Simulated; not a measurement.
## Al started on an As site next to As started in the widest void in zincblende GaAs, 65 atoms, charge 0

All numbers come from an electronic-structure code (PAW, plane waves, no spin–orbit coupling) at the single k point (¼, ¼, ¼) without its symmetry partners. The atoms were relaxed with PBEsol in a fixed cell; other functionals are single points on those atoms unless said otherwise. The valence top and gap of the host come from its small cell on a dense mesh, with the band extrema sought between the mesh points, lined up by the mean potential, PBEsol gap 0.42 eV, r²SCAN gap 0.99 eV.

Relaxed structure:

```xyz
65
Lattice="11.3200 0.0000 0.0000 0.0000 11.3200 0.0000 0.0000 0.0000 11.3200" Properties=species:S:1:pos:R:3 pbc="T T T"
Ga   11.3152    0.0002   11.3100
Ga    0.0289    0.0327    5.6505
Ga   11.2981    5.6467    0.0028
Ga    0.0028    5.6748    5.6510
Ga    5.6426   11.3025    0.0028
Ga    5.6702    0.0072    5.6515
Ga    5.6387    5.6433    0.0281
Ga    5.5876    5.5919    5.6093
Ga    2.8067    2.8107    0.0084
Ga    2.7943    2.7981    5.6641
Ga    2.7095    8.5287    0.0956
Ga    2.8014    8.4727    5.6427
Ga    8.5238    2.7135    0.0955
Ga    8.4689    2.8050    5.6425
Ga    8.4675    8.4711    0.0006
Ga    8.6951    8.6977    5.5070
Ga    2.8266   11.3169    2.8368
Ga    2.8248   11.3108    8.4864
Ga    2.7971    5.6412    2.8264
Ga    2.8070    5.6504    8.5168
Ga    8.4967    0.0030    2.8037
Ga    8.4800    0.0070    8.4899
Ga    8.4740    5.6510    2.8391
Ga    8.5521    5.5628    8.5859
Ga   11.3129    2.8299    2.8366
Ga   11.3072    2.8290    8.4855
Ga    0.0012    8.5007    2.8014
Ga    0.0026    8.4835    8.4898
Ga    5.6381    2.8004    2.8252
Ga    5.6466    2.8115    8.5162
Ga    5.6476    8.4773    2.8390
Ga    5.5607    8.5588    8.5840
As    1.3991    1.4026    1.4258
As    1.4076    1.4111    7.0905
As    1.3638    7.0481    1.4391
As    1.4097    7.0692    7.0825
As    7.0453    1.3660    1.4398
As    7.0652    1.4138    7.0826
As    7.0599    7.0634    1.4239
As    4.2178    4.2216    1.4308
As    4.1837    4.1879    7.0664
As    4.2329    9.9003    1.4304
As    4.2270    9.9073    7.0386
As    9.8964    4.2363    1.4302
As    9.9028    4.2314    7.0385
As    9.8961    9.9000    1.3900
As    9.9708    9.9749    7.0993
As    4.2298    1.4062    4.2543
As    4.2242    1.3928    9.9176
As    4.1981    7.0667    4.2208
As    4.1036    7.1114   10.0381
As    9.9004    1.4068    4.2391
As    9.9055    1.4023    9.9068
As    9.9433    7.0857    4.1952
As    9.9057    7.0771    9.9117
As    1.4017    4.2332    4.2547
As    1.3884    4.2280    9.9178
As    1.4034    9.9043    4.2389
As    1.3971    9.9096    9.9072
As    7.0629    4.2014    4.2204
As    7.1066    4.1078   10.0383
As    7.0808    9.9453    4.1977
As    7.0737    9.9105    9.9122
As    6.1530    6.1631    8.3897
Al    7.2168    7.1966    6.6036
```

Chemical potentials μ are those of reference phases of the elements at zero temperature by the same functional (the usual solids, diamond for C, grey Sn, and the molecules H2, N2, O2, F2, Cl2, Br2 and S8).

```csv
functional,E(defect) − E(host) − Σ nμ + q·E_VBM (eV),monopole (eV),alignment (eV),formation energy at E_F = VBM (eV),moment (μB),"wall time, shared host"
PBEsol,3.91,0.00,0.00,3.91,1.0,24 s on NVIDIA GB300 (relaxation)
r²SCAN,4.61,0.00,0.00,4.61,1.0,15 s on NVIDIA GB300
```

r²SCAN one-electron levels near the gap (the ten most localised at most), from the host's valence top:

| level (eV) | spin | filling | atoms sharing it | element of the atom with most weight |
| --- | --- | --- | --- | --- |
| -0.15 | up | 1.00 | 49.4 | spread |
| -0.12 | up | 1.00 | 46.5 | spread |
| -0.12 | down | 1.00 | 47.2 | spread |
| -0.11 | down | 1.00 | 45.9 | spread |
| 0.79 | up | 1.00 | 11.0 | As |

The charge may sit partly in a band of the host, at the cell's one k point and not at the band edge; then the formation energy is too high and the charge correction doesn't apply as it stands.

All elements are taken at their own reference at once; growth conditions shift these energies, within the limits that competing phases set.

One k point and a cell of this size can leave errors of several tenths of an eV in such numbers.
